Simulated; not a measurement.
## Polymorphs of TmInF4

The calculation used DFT PBE, scalar-relativistic, plane waves, PAW, and for the lanthanide a 4f-in-core norm-conserving potential. All cells share a 690 eV cutoff and Γ-centred k meshes spaced at most about 0.3 Å⁻¹ (2π included). No spin polarisation.

Energies over the elements count from the elements' standard structures at the same level (F₂ as a molecule), with no fitted energy shifts.

All energies are static (0 K, no zero-point motion). The comparison covers the computed candidates alone. Weakly bound directions are ill-defined at this level, which has no dispersion term (Cmmm, P4/mmm at 21.2 Å³/atom), and this can change margins and order among such cells. Kohn–Sham gaps at this level usually fall short of measured ones.

Invented guesses were relaxed alike, and ends that match in structure were merged. ΔE counts from the first row. Coordination counts F atoms around In and Tm (those within 1.25 times the shortest such distance or 1.15 times the sum of covalent radii, 1.27 where that leaves under three; a plus sign parts nearer from farther groups; the shortest distance is added where it exceeds 1.18 times the sum of covalent radii). The ends were matched against large subsets of the Crystallography Open Database and the Materials Project, so a missing match doesn't prove that a structure is unreported.

```csv
#,reached from,type and space group,atoms,Å³/atom,coordination,ΔE (meV/atom),gap on mesh (eV),in databases
1,NbBiO4 type (C2),C2 (No. 5),6,22.4,"Tm 6, In 2",0,3.34,no match
2,random cell,R-3m (No. 166),6,16.9,"Tm 2+6, In 6+2 from 2.8 Å",33,2.92,no match
3,random cell,P4/mmm (No. 123),6,16.1,"Tm 8, In 8 from 2.8 Å",49,1.94,no match
4,AlWO4 type (Cmmm),Cmmm (No. 65),6,20.9,"Tm 6, In 4+2 from 2.7 Å",74,2.62,no match
5,AlTlF4 type (P4/mmm),P4/mmm (No. 123),6,21.2,"Tm 6, In 8+8 from 3.3 Å",90,3.75,no match
6,random cell,P6/mmm (No. 191),6,20.4,"Tm 8, In 2",150,0.75,no match
```

The lowest: Space group C2 (No. 5), monoclinic, a = 6.065 Å, b = 6.087 Å, c = 7.339 Å, β = 97.0°. Around Tm lie 6 F at 2.13–2.16 Å; around In lie 2 F at 2.34 Å; F on its first site is surrounded by 2 Tm at 2.14–2.16 Å; F on its second site has 1 Tm at 2.13 Å and 1 In at 2.34 Å. Its energy over the elements is −3.307 eV/atom. Whether it is stable depends on the other phases of the system, which aren't compared here. An observed structure of this formula, if there is one, may be missing.

```
Tm In F
1.0
     3.03263   -3.04327    0.00000
     3.03263    3.04327    0.00000
    -0.89114    0.00000    7.28484
Tm In F
1 1 4
Cartesian
  3.0326 -2.9590 0.0000
  2.5871 1.2939 3.6424
  0.6248 -1.4507 7.2408
  0.0038 -0.0242 2.1285
  5.1703 -0.0242 5.1563
  4.5493 -1.4507 0.0440
```

The second: Space group R-3m (No. 166), trigonal, a = 3.955 Å, c = 22.430 Å. Tm is surrounded by 2 F at 2.13 Å and 6 F at 2.32 Å; around In lie 6 F at 2.79 Å and 2 F at 3.31 Å (long against the sum of covalent radii); F on its first site is surrounded by 1 Tm at 2.13 Å and 3 In at 2.79 Å; F on its second site is surrounded by 3 Tm at 2.32 Å, 3 F at 2.44 Å, 3 F at 2.85 Å and 1 In at 3.31 Å. Counting F atoms around In and Tm, the first has Tm 6, In 2 and the second has Tm 2+6, In 6+2 from 2.8 Å. Cells relaxed within their symmetry can be saddle points. Some structure types and database cells were kept out of the candidates from the start, so a known form may be missing.

The lanthanide is trivalent by construction, without f bands, f moments or other valences. The reference runs of the other elements, and any phases without the lanthanide, used 420 eV, which shifts energies against them by under 10 meV/atom. The lanthanide's reference is the lowest of its hcp, dhcp and fcc cells.
